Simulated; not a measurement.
Theory: DFT PBE, scalar-relativistic, plane waves, PAW. All cells share a 420 eV cutoff and Γ-centred k meshes spaced at most about 0.3 Å⁻¹ (about 0.25 or finer for metals, 2π included). No spin polarisation in the final relaxations.

These are static total energies at zero pressure.

Two relaxed structures of SnPtSe₃:

A.

```xyz
5
Lattice="5.0089 0.0000 0.0000 0.0000 5.0089 0.0000 0.0000 0.0000 5.0089" Properties=species:S:1:pos:R:3 pbc="T T T"
Sn    0.0000    0.0000    0.0000
Pt    2.5044    2.5044    2.5044
Se    2.5044    2.5044    0.0000
Se    0.0000    2.5044    2.5044
Se    2.5044    0.0000    2.5044
```

B.

```xyz
5
Lattice="2.8095 -4.3290 0.0000 2.8095 4.3290 0.0000 0.0000 0.0000 5.1650" Properties=species:S:1:pos:R:3 pbc="T T T"
Sn    2.8095    0.0000    0.0000
Pt    0.0000    0.0000    2.5825
Se    0.0000    0.0000    0.0000
Se    1.4047    2.1645    2.5825
Se    1.4047   -2.1645    2.5825
```

**Question.** Which would you expect to be lower, and how large is the difference?

**Answer.** B is lower, by 69 meV/atom. A has the cubic perovskite type, space group Pm-3m (No. 221), 25.1 Å³/atom and no gap on its mesh; B has space group Cmmm (No. 65), 25.1 Å³/atom and no gap. Counting Se atoms around Pt and Sn (those within 1.25 times the shortest such distance or 1.15 times the sum of covalent radii; the shortest distance is added where it is long for a bond), A has Sn 12 from 3.5 Å, Pt 6 and B has Sn 2, Pt 6. Even the lower one lies +0.11 eV/atom against the reference forms of the elements (uncorrected), so neither is stable at this level. In A, Sn has 12 Se at 3.54 Å; Pt has 6 Se at 2.50 Å; Se has 2 Pt at 2.50 Å, 4 Sn at 3.54 Å and 8 Se at 3.54 Å. In B, Sn has 2 Se at 2.81 Å; Pt has 6 Se at 2.58 Å; Se on a site of symmetry mmm is surrounded by 2 Pt at 2.58 Å and 2 Sn at 2.81 Å; 1 more site not described. Both come from invented guesses.

These runs have no spin–orbit coupling, which can matter for Pt. A magnetic state wasn't ruled out in cells without spin, among them Pm-3m. Cells relaxed within their symmetry can be saddle points.

Time and hardware: of two of the runs behind this (PBE cell relaxation; inputs of 5 atoms), the shorter needed 48 s of wall time and the longer 9.7 min, on one thread of Intel Xeon Platinum 8259CL (Skylake/Cascade Lake). Launch command: `dft run input.yaml --threads 1 --pin off --max-ram 2560MiB --backend cpu --events-out ev --progress --plain --runs-dir out`. The hosts were shared, and the program was a development build.
